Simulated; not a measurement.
# NdS (CsCl-type structure)

Method: PBE+U (U_eff = 6 eV on Nd 4f), scalar-relativistic; collinear spin; PAW, 420 eV, 8×8×8 k-mesh, Gaussian smearing of 0.05 eV. The datasets are the program's generated set soft_2.

```xyz
2
Lattice="3.5266 0.0000 0.0000 0.0000 3.5266 0.0000 0.0000 0.0000 3.5266" Properties=species:S:1:pos:R:3 pbc="T T T"
Nd    0.0000    0.0000    0.0000
S     1.7633    1.7633    1.7633
```

The start was a prototype's sites filled with these elements. The Crystallography Open Database lists the compound in space group Fm-3m (rock salt), so this is a trial structure.

Magnetic state: ferromagnetic, site spin moments Nd 3.29 μB.

Question: Which orbitals carry the states at the Fermi level, and how many states are there?

Answer: Within 0.1 eV of it: Nd 5d 81 %, Nd 4f 12 % (shares among the projected shells). The density of states at the Fermi level is about 0.84 states/eV per cell, averaged over 0.3 eV.

Density of states (tetrahedra, averaged over 0.3 eV; states/eV per cell of 2 atoms; energy in eV from the Fermi level; projections on Löwdin-orthogonalised atomic orbitals, summed over sites):

```csv
E,total,Nd 4f down,Nd 4f up,S 3p,Nd 5d up,Nd 5d down
-6.70,0.0,0.0,0.0,0.0,0.0,0.0
-6.40,0.9,0.0,0.7,0.1,0.0,0.0
-6.10,7.9,0.0,7.2,0.4,0.2,0.0
-5.80,1.8,0.0,1.4,0.2,0.0,0.1
-5.50,1.1,0.0,0.1,0.6,0.1,0.2
-5.20,2.1,0.0,0.2,1.3,0.2,0.3
-4.90,2.8,0.0,0.1,1.8,0.3,0.3
-4.60,1.7,0.0,0.1,1.1,0.2,0.2
-4.30,1.6,0.0,0.0,1.2,0.2,0.1
-4.00,1.8,0.0,0.0,1.3,0.2,0.1
-3.70,1.6,0.0,0.0,1.2,0.2,0.1
-3.40,1.6,0.0,0.0,1.2,0.1,0.1
-3.10,2.8,0.0,0.0,2.3,0.2,0.2
-2.80,1.9,0.0,0.0,1.6,0.1,0.1
-2.50,0.4,0.0,0.0,0.3,0.0,0.0
-2.20,0.0,0.0,0.0,0.0,0.0,0.0
-1.90,0.0,0.0,0.0,0.0,0.0,0.0
-1.60,0.1,0.0,0.0,0.0,0.1,0.0
-1.30,0.2,0.0,0.0,0.0,0.2,0.0
-1.00,0.5,0.0,0.0,0.0,0.4,0.0
-0.70,0.9,0.0,0.0,0.1,0.7,0.1
-0.40,0.8,0.0,0.0,0.0,0.5,0.1
-0.10,0.8,0.0,0.1,0.0,0.3,0.3
0.20,1.0,0.0,0.1,0.0,0.2,0.5
0.50,1.8,0.0,0.6,0.1,0.2,0.8
0.80,9.8,0.0,8.8,0.1,0.3,0.4
1.10,3.7,0.1,2.9,0.1,0.3,0.3
1.40,1.4,0.1,0.2,0.1,0.6,0.2
1.70,2.6,0.3,0.1,0.1,1.3,0.4
2.00,6.1,3.4,0.1,0.1,0.9,1.1
2.30,10.1,7.9,0.0,0.2,0.7,0.8
2.60,4.1,1.9,0.0,0.2,0.6,0.9
2.90,5.5,3.8,0.0,0.2,0.5,0.6
3.20,6.7,4.7,0.0,0.2,0.6,0.7
3.50,2.3,0.5,0.0,0.2,0.7,0.6
3.80,2.1,0.1,0.0,0.3,0.8,0.6
4.10,2.2,0.1,0.0,0.4,0.8,0.6
4.40,2.1,0.0,0.0,0.4,0.8,0.7
4.70,2.0,0.0,0.0,0.4,0.4,0.9
5.00,1.7,0.0,0.0,0.4,0.3,0.8
5.30,1.2,0.0,0.0,0.3,0.3,0.4
5.60,1.0,0.0,0.0,0.2,0.2,0.3
5.90,1.2,0.0,0.0,0.2,0.1,0.3
```

Open d and f shells can converge to several self-consistent states; this is the one that the run reached. For elements this heavy, spin–orbit coupling would shift levels and gaps; it isn't included here. Site moments are of spin, integrated over atomic spheres.

A lower state of the open shells can't be excluded, and forces and pressures are less sure for it.

The run behind this (2 atoms in its input, 3 SCF iterations) took 12 s of wall time on 2 threads of Arm Neoverse V2, with a peak memory of 0.46 GiB. Command: `dft run input.yaml --threads 2 --pin off --max-ram 2662MiB --backend cpu --events-out ev --progress --plain --runs-dir out`. The host was shared with other jobs. The program was a development build.
